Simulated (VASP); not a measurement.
# NaNb₂O₄: layer in an electric field

NaNb₂O₄, sheet, 7 atoms in the cell. PBEsol; PAW potentials Nb_sv, Na_pv, O (PBE set).

Vacuum (Å): 10; k-point spacing in the plane (1/Å): 0.25; In-plane mesh in multiples of three: yes; Starting cell: layer relaxed first with the same functional; Layers: 1; Field step (eV/Å): 0.1.

## Input

INCAR.step1:
```
  ALGO = Normal
  AMIN = 0.01
  DIPOL = 0.5 0.5 0.5
  EDIFF = 1E-7
  EFIELD = -0.4
  ENCUT = 525
  GGA = PS
  IDIPOL = 3
  ISMEAR = 0
  KPAR = 4
  LASPH = T
  LCHARG = F
  LDIPOL = T
  LREAL = F
  LWAVE = F
  NELM = 150
  PREC = Accurate
  SIGMA = 0.02
```

INCAR.step2, as INCAR.step1 but for:
```
- EFIELD = -0.4
+ EFIELD = -0.2
```

INCAR.step3 changes the same tag again: EFIELD = -0.1.

INCAR.step4, as INCAR.step3 but for:
```
- EFIELD = -0.1
```

INCAR.step5 to INCAR.step7 change the same tag again: EFIELD = 0.1, 0.2, 0.4.

KPOINTS:
```
Automatic mesh
0
Gamma
  12 12 1
  0 0 0
```

POSCAR:
```
NaNb2O4
1.0
    2.9581545789      0.0000000000      0.0000000000
   -1.4790772894      2.5618370136      0.0000000000
    0.0000000000      0.0000000000     18.0619802263
Nb Na O
2 1 4
Direct
    0.0000000000      0.0000000000      0.6605964318
    0.3333333334      0.6666666666      0.3394035955
    0.6666666667      0.3333333333      0.5000000000
    0.0000000000      0.0000000000      0.2768245750
    0.3333333334      0.6666666666      0.7231754250
    0.3333333334      0.6666666666      0.5882945691
    0.0000000000      0.0000000000      0.4117054582
```

Commands (each step's output is kept before the next begins):
```
cat potpaw_PBE.64/Nb_sv/POTCAR potpaw_PBE.64/Na_pv/POTCAR potpaw_PBE.64/O/POTCAR > POTCAR
cp INCAR.step1 INCAR
mpirun -np 4 vasp_std > vasp.out
rm WAVECAR CHG
cp INCAR.step2 INCAR
mpirun -np 4 vasp_std > vasp.out
rm WAVECAR CHG
cp INCAR.step3 INCAR
mpirun -np 4 vasp_std > vasp.out
rm WAVECAR CHG
cp INCAR.step4 INCAR
mpirun -np 4 vasp_std > vasp.out
rm WAVECAR CHG
cp INCAR.step5 INCAR
mpirun -np 4 vasp_std > vasp.out
rm WAVECAR CHG
cp INCAR.step6 INCAR
mpirun -np 4 vasp_std > vasp.out
rm WAVECAR CHG
cp INCAR.step7 INCAR
mpirun -np 4 vasp_std > vasp.out
```

## Result

- Polarisability along the normal (Å³ per cell): 5.50
- 4 pi alpha over area (Å): 9.13

Field series:

| EFIELD (eV/Å) | dipole along z (e Å, as printed) | gap on the mesh (eV) |
|---|---|---|
| -0.400 | -0.1528 | 0.000 |
| -0.200 | -0.0764 | 0.000 |
| -0.100 | -0.0382 | 0.000 |
| 0.000 | -0.0000 | 0.000 |
| 0.100 | 0.0382 | 0.000 |
| 0.200 | 0.0764 | 0.000 |
| 0.400 | 0.1528 | 0.000 |

Limits: In strong fields electrons can gather in the vacuum; the last points may hold such a state; the ions are held, so this is the electronic part of the response.

VASP 6.6.1 took 513 s on 4 cores (Intel Xeon Platinum 8488C (Sapphire Rapids)), a shared host.
